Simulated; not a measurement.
Computed with DFT PBE, scalar-relativistic, plane waves, PAW. All cells share a 420 eV cutoff and Γ-centred k meshes spaced at most about 0.3 Å⁻¹ (about 0.25 or finer for metals, 2π included). No spin polarisation.

Each guess is relaxed in cell and atoms at zero pressure, on a coarse mesh first where it starts far from rest and then on a converged one. The steps can't lower the symmetry of the start, but it can rise. Energies are static (0 K, no zero-point motion).

Two unrelaxed guesses for B₂SbP₃:

Guess 1.

```
CELL_PARAMETERS angstrom
4.50961 0.00000 0.00000
0.00000 4.50961 0.00000
0.00000 0.00000 5.54848
ATOMIC_POSITIONS crystal
B 0.00000 0.50000 0.00000
B 0.50000 0.00000 0.00000
Sb 0.00000 0.00000 0.50000
P 0.00000 0.50000 0.50000
P 0.50000 0.00000 0.50000
P 0.50000 0.50000 0.50000
```

Guess 2.

```
CELL_PARAMETERS angstrom
3.73689 0.00000 0.00000
-1.86845 3.23624 0.00000
0.00000 0.00000 9.07742
ATOMIC_POSITIONS crystal
B 0.33333 0.66667 0.67169
B 0.66667 0.33333 0.32831
Sb 0.00000 0.00000 0.00000
P 0.00000 0.00000 0.50000
P 0.33333 0.66667 0.15693
P 0.66667 0.33333 0.84307
```

Problem. Where do they end, and which end is lower?

Solution. Guess 2 ends lower, by 0.74 eV/atom. Guess 1: P4/mmm at 18.8 Å³/atom → P4/mmm at 17.4 Å³/atom; Guess 2: P-3m1 at 18.3 Å³/atom → P-3m1 at 14.5 Å³/atom. Counting P atoms around B and Sb (those within 1.25 times the shortest such distance or 1.15 times the sum of covalent radii, 1.27 where that leaves under three; a plus sign parts nearer from farther groups; the shortest distance is added where it exceeds 1.18 times the sum of covalent radii), the end of guess 1 has B 2, Sb 4 and the end of guess 2 has B 3+3, Sb 6 from 3.2 Å. End of guess 1. Conventional cell: a = 5.298 Å, c = 3.725 Å. Around B lie 2 P at 1.86 Å; Sb is surrounded by 4 P at 2.65 Å; P on a site of symmetry mmm has 2 B at 1.86 Å, 2 P at 2.65 Å and 2 Sb at 2.65 Å; 1 more site not described. End of guess 2. Conventional cell: a = 3.160 Å, c = 10.071 Å. B is surrounded by 3 P at 1.99 Å and 3 P at 2.40 Å; around Sb lie 6 Sb at 3.16 Å and 6 P at 3.25 Å; P on a site of symmetry -3m is surrounded by 6 B at 2.40 Å; 1 more site not described.

Ends held by symmetry can be saddle points. Even the lowest of the cells shown lies +0.41 eV/atom against the elements. Spin–orbit coupling, which can matter for Sb, is left out. Some candidate types were left out of the draw beforehand, so a known form may be missing.
